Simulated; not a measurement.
Formation energy of ThTe in the CsCl-type structure

Level of theory: DFT, PBE, scalar-relativistic, no spin polarisation; plane waves to 420 eV with PAW datasets, Γ-centred 10×10×10 mesh, 0.05 eV Gaussian smearing; PAW files: the program's generated set soft_2.

The start was a prototype's sites filled with these elements; the Crystallography Open Database holds the compound in this structure.

The structure is cubic, space group Pm-3m (No. 221). Conventional cell: a = 3.850 Å, b = 3.850 Å, c = 3.850 Å, α = 90.00°, β = 90.00°, γ = 90.00°. Th (site symmetry m-3m) has 8 Te at 3.33 Å as nearest neighbours. Around Te (site symmetry m-3m) lie 8 Th at 3.33 Å. (Neighbours are counted to 15 % beyond the shortest distance.)

The elements were computed in their standard states with the same datasets, cutoff and functional (metals past bismuth relaxed, though not below 94.5 % of their measured volumes, the rest of the way estimated from pressure and bulk modulus). Absolute energies hang on the potentials; compare differences alone.

Energy of the relaxed cell (2 atoms, smearing extrapolated to zero): -20215.815 eV. Elements, in eV/atom: Th -13233.677, Te -6979.958.

Question: What is the formation energy?

Answer: [-20215.815 − (1 × -13233.677 + 1 × -6979.958)] / 2 = -1.09 eV/atom, or -105 kJ per mole of atoms.

The value is for 0 K, without zero-point energy. A negative value shows stability against the elements alone, not against other compounds or structures.

A formal count (Th⁴⁺, Te²⁻) leaves 2 electrons a formula unit beyond the anions' closed shells. They go into the bands above the anion p states, which fits the metal found.

These numbers lack spin–orbit coupling.

Run times: 8 of the runs behind this (PBE single point; inputs of 2 atoms) needed 0.81 to 7.9 s of wall time each (median 0.96 s), on 2 threads (processor not recorded). Launch command: `dft run input.yaml --threads 2 --pin off --max-ram 2662MiB --backend cpu --events-out ev --progress --plain --runs-dir out`. The program was a development build.
